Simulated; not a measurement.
Level of theory: DFT PBE, scalar-relativistic, plane waves, PAW. Settings: cutoff 420 eV, Γ-centred meshes spaced at most about 0.3 Å⁻¹, and about 0.25 Å⁻¹ or finer for metals (2π included), Gaussian smearing. No spin polarisation.

All energies are static (0 K, no zero-point motion).

Compare these two cells of Nb3C2, each relaxed at this level.

1.

```xyz
10
Lattice="3.5101 0.0000 0.0000 -1.7550 3.0398 0.0000 0.0000 0.0000 13.1647" Properties=species:S:1:pos:R:3 pbc="T T T"
Nb    0.0000    2.0265    1.0458
Nb    1.7550    1.0133    7.6281
Nb    1.7550    1.0133   12.1189
Nb    0.0000    2.0265    5.5365
Nb    0.0000    0.0000    3.2912
Nb    0.0000    0.0000    9.8735
C     0.0000    0.0000    0.0000
C     0.0000    0.0000    6.5823
C     0.0000    2.0265    3.2912
C     1.7550    1.0133    9.8735
```

2.

```xyz
10
Lattice="5.2919 0.0000 0.0000 0.0000 5.2919 0.0000 0.0000 0.0000 5.2919" Properties=species:S:1:pos:R:3 pbc="T T T"
Nb    0.0000    2.6459    2.6459
Nb    0.0000    2.6459    0.0000
Nb    2.6459    0.0000    2.6459
Nb    0.0000    0.0000    2.6459
Nb    2.6459    0.0000    0.0000
Nb    2.6459    2.6459    0.0000
C     1.3230    1.3230    1.3230
C     1.3230    3.9689    3.9689
C     3.9689    3.9689    1.3230
C     3.9689    1.3230    3.9689
```

Task: Which would you expect to be lower, and how large is the difference?

Result: Cell 1 is lower, by 0.47 eV/atom. Cell 1 has space group P6_3/mmc (No. 194), 14.0 Å³/atom and no gap on its mesh; cell 2 has space group Pn-3m (No. 224), 14.8 Å³/atom and no gap. Counting C atoms around Nb (those within 1.25 times the shortest such distance or 1.15 times the sum of covalent radii, 1.27 where that leaves under three; a slash parts the counts of unlike sites), cell 1 has Nb 3/4 and cell 2 has Nb 4. The denser one is the lower, and pressure would at first widen the difference. In cell 1, Nb on a site of symmetry 3m is surrounded by 4 C at 2.25–2.28 Å and 6 Nb at 2.91–3.02 Å; Nb on a site of symmetry -6m2 is surrounded by 3 C at 2.03 Å; C on a site of symmetry -3m has 6 Nb at 2.28 Å; 1 more site not described. In cell 2, Nb has 4 C at 2.29 Å and 4 Nb at 2.65 Å; C is surrounded by 6 Nb at 2.29 Å. Both come from invented guesses. The lowest form computed isn't among them: it has space group P-3m1 (No. 164), 13.1 Å³/atom and lies 0.33 eV/atom below the best shown.

Cells relaxed within their symmetry can be saddle points. Some candidate types were left out of the draw beforehand, so a known form may be missing.
